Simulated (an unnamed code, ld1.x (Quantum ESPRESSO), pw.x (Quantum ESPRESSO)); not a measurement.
**Equation-of-state test of one TM potential (rubidium)**

Rb, norm-conserving Troullier–Martins (Kleinman–Bylander form), made with ld1.x (Quantum ESPRESSO) 7.5 (LDA (PW92), scalar-relativistic). Core [Kr], reference 4d0 5s0.5 5p0.5. Waves: 5p (bound): rc 4.36 bohr; 4d (bound, empty): rc 4.36 bohr; 5s (bound): rc 4.36 bohr. Local part: the s channel. Core correction: Bessel-smoothed model core inside 3.40 bohr.

Crystal test: diamond Rb in pw.x 7.5, no spin, 8³ k-points, Fermi–Dirac smearing 0.01 Ry, cutoffs 50/200 Ry. The reference is all-electron LAPW (unnamed code) with the same functional, mesh and smearing; V0 and B0 come from Birch–Murnaghan fits to the pressures at five volumes. Errors are pseudo minus all-electron; Δ is the rms difference of the E(V) curves that follow from these fits, minima aligned, over ±6 % about the mean V0. Mesh and smearing are coarse, so the numbers serve the comparison and aren't converged zero-temperature values; the lattice is a test structure that the element need not adopt.

```csv
V (Å³/atom),P all-electron (GPa),P pseudo (GPa)
113.351,0.07,0.04
116.334,0.03,0.01
119.317,-0.00,-0.01
122.300,-0.03,-0.04
125.283,-0.06,-0.07
```

All-electron: a0 = 9.839 Å (V0 = 119.05 Å³/atom), B0 = 1.2 GPa.

Pseudopotential: mean pressure error (GPa): -0.01; a0 (Å): 9.801; a0 error (%): -0.38; B0 error (%): -8.2; Δ (meV/atom): 0.4. The largest radius (4.36 bohr) exceeds half the bond length (4.03 bohr), so the spheres overlap, which is one possible source of error among others.

Q: At the middle volume, how do free energy and pressure move when the wave cutoff is lowered (ecutrho kept at four times it)?

A:

```csv
cutoff (Ry),shift of F (meV/atom),shift of P (GPa)
22,+0.0,-0.00
30,+0.0,+0.00
40,+0.0,+0.00
```

Input at the middle volume:

```
&control
  calculation='scf', prefix='x', pseudo_dir='./', outdir='./tmp', tstress=.true., disk_io='none'
/
&system
  ibrav=0, nat=2, ntyp=1, ecutwfc=50, ecutrho=200, nbnd=8,
  occupations='smearing', smearing='fd', degauss=0.01
/
&electrons
  conv_thr=1e-09, mixing_beta=0.4, electron_maxstep=70
/
ATOMIC_SPECIES
Rb 1.0 Rb.UPF
CELL_PARAMETERS angstrom
  0.00000000 4.92304843 4.92304843
  4.92304843 0.00000000 4.92304843
  4.92304843 4.92304843 0.00000000
ATOMIC_POSITIONS crystal
Rb 0.0000 0.0000 0.0000
Rb 0.2500 0.2500 0.2500
K_POINTS automatic
8 8 8 0 0 0
```

```bash
pw.x < Rb.scf.in > Rb.scf.out
```

Lines of the output:

```
Message from routine setup:
     using ibrav=0 with symmetry is DISCOURAGED, use correct ibrav instead
     lattice parameter (alat)  =      13.1567  a.u.
     unit-cell volume          =    1610.3821 (a.u.)^3
     number of electrons       =         2.00
     number of Kohn-Sham states=            8
     kinetic-energy cutoff     =      50.0000  Ry
     charge density cutoff     =     200.0000  Ry
     scf convergence threshold =      1.0E-09
     Exchange-correlation= PW
     number of k points=    29  Fermi-Dirac smearing, width (Ry)=  0.0100
     iteration #  1     ecut=    50.00 Ry     beta= 0.40
     total energy              =      -5.21616535 Ry
     estimated scf accuracy    <       0.00130341 Ry
     iteration #  2     ecut=    50.00 Ry     beta= 0.40
     total energy              =      -5.21630904 Ry
     estimated scf accuracy    <       0.00048910 Ry
     iteration #  3     ecut=    50.00 Ry     beta= 0.40
     total energy              =      -5.21632729 Ry
     estimated scf accuracy    <       0.00000010 Ry
     iteration #  4     ecut=    50.00 Ry     beta= 0.40
     c_bands:  1 eigenvalues not converged
     c_bands:  1 eigenvalues not converged
     total energy              =      -5.21633596 Ry
     estimated scf accuracy    <       0.00000022 Ry
     iteration #  5     ecut=    50.00 Ry     beta= 0.40
     total energy              =      -5.21633601 Ry
     estimated scf accuracy    <       0.00000008 Ry
     iteration #  6     ecut=    50.00 Ry     beta= 0.40
     total energy              =      -5.21633602 Ry
     estimated scf accuracy    <       0.00000002 Ry
     iteration #  7     ecut=    50.00 Ry     beta= 0.40
     total energy              =      -5.21633602 Ry
     estimated scf accuracy    <          1.1E-09 Ry
     iteration #  8     ecut=    50.00 Ry     beta= 0.40
     the Fermi energy is    -0.9657 ev
!    total energy              =      -5.21633602 Ry
     estimated scf accuracy    <          9.6E-11 Ry
     smearing contrib. (-TS)   =      -0.00698804 Ry
     The total energy is F=E-TS. E is the sum of the following terms:
     one-electron contribution =       0.43577631 Ry
     hartree contribution      =       0.00795700 Ry
     xc contribution           =      -5.07405575 Ry
     ewald contribution        =      -0.57902555 Ry
     convergence has been achieved in   8 iterations
          total   stress  (Ry/bohr**3)                   (kbar)     P=       -0.15
     Message from routine punch:
     Nothing written, as per user request (disk_io='none')
```

The run at the middle volume (29 k-points, 8 iterations) took about 35 s on one core of a shared host (Neoverse-V1, 32 threads, 247 GiB, load 8).
